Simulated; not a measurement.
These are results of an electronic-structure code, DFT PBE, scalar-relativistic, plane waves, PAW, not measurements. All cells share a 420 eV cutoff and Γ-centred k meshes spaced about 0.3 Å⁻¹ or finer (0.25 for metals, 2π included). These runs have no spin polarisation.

Temperature and zero-point effects are left out.

Compare these two cells of Mo₂Cl, each relaxed at this level.

A.

```
CELL_PARAMETERS angstrom
3.08901 0.00000 0.00000
-1.54451 2.67516 0.00000
0.00000 0.00000 13.81963
ATOMIC_POSITIONS crystal
Mo 0.00000 0.00000 0.78268
Mo 0.00000 0.00000 0.21732
Mo 0.33333 0.66667 0.07224
Mo 0.66667 0.33333 0.92776
Cl 0.33333 0.66667 0.65120
Cl 0.66667 0.33333 0.34880
```

B.

```
CELL_PARAMETERS angstrom
3.20873 0.00000 0.00000
-1.60436 2.77884 0.00000
0.00000 0.00000 6.07735
ATOMIC_POSITIONS crystal
Mo 0.33333 0.66667 0.36790
Mo 0.66667 0.33333 0.63210
Cl 0.00000 0.00000 0.00000
```

Question: Which would you expect to be lower, and how large is the difference?

Answer: A is lower, by 125 meV/atom. A has space group P-3m1 (No. 164), 19.0 Å³/atom and no gap on its mesh; B has space group P-3m1 (No. 164), 18.1 Å³/atom and no gap. Counting Cl atoms around Mo (those within 1.25 times the shortest such distance or 1.15 times the sum of covalent radii; a plus sign parts nearer from farther groups; the shortest distance is added where it is long for a bond; a slash parts the counts of unlike sites), A has Mo 3/3+3 from 4.2 Å and B has Mo 3. Both come from trial cells of a structure search, whose lowest cell (P4/nmm, 19.4 Å³/atom) lies 13 meV/atom below the lower of the two.

Weakly bound directions are ill-defined at this level, which has no dispersion term (P-3m1 at 19.0 Å³/atom), and this can change margins and order among such cells. In P-3m1 at 18.1 Å³/atom an odd number of electrons in the primitive cell allows no gap without spin; a larger cell or a magnetic state could open one. Trial moments fell under 0.15 μB along the way in P-3m1; another start might hold them. Cells relaxed within their symmetry can be saddle points. Some structure types and database cells were kept out of the candidates from the start, so a known form may be missing.

Timing: 5 of the runs behind this (PBE cell relaxation; inputs of 3 to 6 atoms) took 35 s to 5.8 min of wall time each (median 2.6 min), on one thread of AMD EPYC (Zen 3). Launch command: `dft run input.yaml --threads 1 --pin off --max-ram 2560MiB --backend cpu --events-out ev --progress --plain --runs-dir out`. The hosts were shared, and the program was a development build.
